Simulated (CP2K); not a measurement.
The system is TiO.

```
Ti O
1.0
     3.00939    0.00000    0.00000
     0.00000    3.00939    0.00000
     0.00000    0.00000    3.68042
Ti O
1 1
Direct
  0.00000 0.00000 0.00000
  0.00000 0.00000 0.50000
```

The cell was built by a generator and needn't be a form met in nature.

Base run:

* Program: CP2K 2026.2
* Functional: TASK
* Potentials or basis: POTENTIAL_UZH Ti GTH-PBE-q12, O GTH-PBE-q6; TZVP-MOLOPT-PBE-GTH basis
* Density cutoff: 11565 eV
* k mesh: 9 × 9 × 7
* Occupations: fermi-dirac, width 0.05 eV
* Spin: no spin polarisation

Its results: band gap on the k mesh none (metal or under the smearing width); pressure 4.4 GPa.

Q: After a change of settings the same cell gave: band gap on the k mesh none (metal or under the smearing width); pressure 5.6 GPa. Which change was it?
A. functional from TASK to vdW-DF2
B. functional from TASK to PBEsol
C. functional from TASK to PW91
D. functional from TASK to optB88-vdW

A: A.

Caveats: the potentials were made for another functional, which shifts forces and pressure; the basis of atomic orbitals isn't converged, which shifts pressures, moduli and gaps; semilocal functionals often make such compounds metallic where correlation or magnetic order opens a gap, which also shifts bond lengths.

Runs at the PBE level aren't shown here.

Time and hardware: 6 timed runs behind this (inputs of 2 atoms) took 25 to 64 s of wall time each (median 29 s), on one thread of AMD EPYC 9R45 (Zen 5). Launch command: `OMP_NUM_THREADS=1 cp2k.psmp -i tio_charges.inp -o tio_charges.out`. The hosts were shared with other jobs.
